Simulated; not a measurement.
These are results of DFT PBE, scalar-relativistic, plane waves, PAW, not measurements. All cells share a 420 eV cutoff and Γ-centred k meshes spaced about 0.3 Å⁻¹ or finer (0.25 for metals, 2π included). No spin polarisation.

These are static total energies at zero pressure.

Two relaxed structures of HfTa₂N₄:

A. Space group I4_1/amd (No. 141), tetragonal, a = 6.727 Å, c = 7.339 Å. Hf is surrounded by 4 N at 2.12 Å, 4 N at 2.83 Å and 4 Ta at 3.23 Å; Ta is surrounded by 6 N at 2.12–2.17 Å, 4 Ta at 3.00 Å and 2 Hf at 3.23 Å; N is surrounded by 1 Hf at 2.12 Å and 3 Ta at 2.12–2.17 Å.

B. Space group Cmmm (No. 65), orthorhombic, a = 6.215 Å, b = 8.522 Å, c = 3.151 Å. Around Hf lie 6 N at 2.16–2.17 Å, 8 Ta at 3.07 Å and 2 Hf at 3.15 Å; around Ta lie 6 N at 2.13–2.21 Å, 4 Hf at 3.07 Å and 4 Ta at 3.11–3.15 Å; N on a site of symmetry 2mm has 2 Ta at 2.13 Å and 2 Hf at 2.16 Å; N on a site of symmetry m2m has 1 Hf at 2.17 Å and 4 Ta at 2.21 Å.

Problem. Which would you expect to be lower, and how large is the difference?

Solution. B is lower, by 24 meV/atom. A has space group I4_1/amd (No. 141), 11.9 Å³/atom and no gap on its mesh; B has space group Cmmm (No. 65), 11.9 Å³/atom and no gap. Counting N atoms around Hf and Ta (those within 1.25 times the shortest such distance or 1.15 times the sum of covalent radii), A has Hf 4, Ta 6 and B has Hf 6, Ta 6. Both come from trial cells of a structure search, whose lowest cell (spinel type, Fd-3m, 12.6 Å³/atom) lies 32 meV/atom below the lower of the two.

For metals, differences of a few meV/atom aren't resolved. Spin–orbit coupling, which can matter for Hf and Ta, is left out. Trial moments fell under 0.15 μB along the way in I4_1/amd and Cmmm; another start might hold them. Cells relaxed within their symmetry can be saddle points. Some types were kept out of the candidates beforehand, so the set may lack a known form.

Wall times with 7 to 14 atoms in the input, where recorded: PBE single point (4 runs), 28 to 54 s each; PBE cell relaxation (3 runs), 77 s to 4.2 min each. They ran on one thread of Arm Neoverse V1. Launch command: `dft run input.yaml --threads 1 --pin off --max-ram 2560MiB --backend cpu --events-out ev --progress --plain --runs-dir out`. Each time covers all that its run computed. The hosts were shared, so the times are rough. The program was a development build.
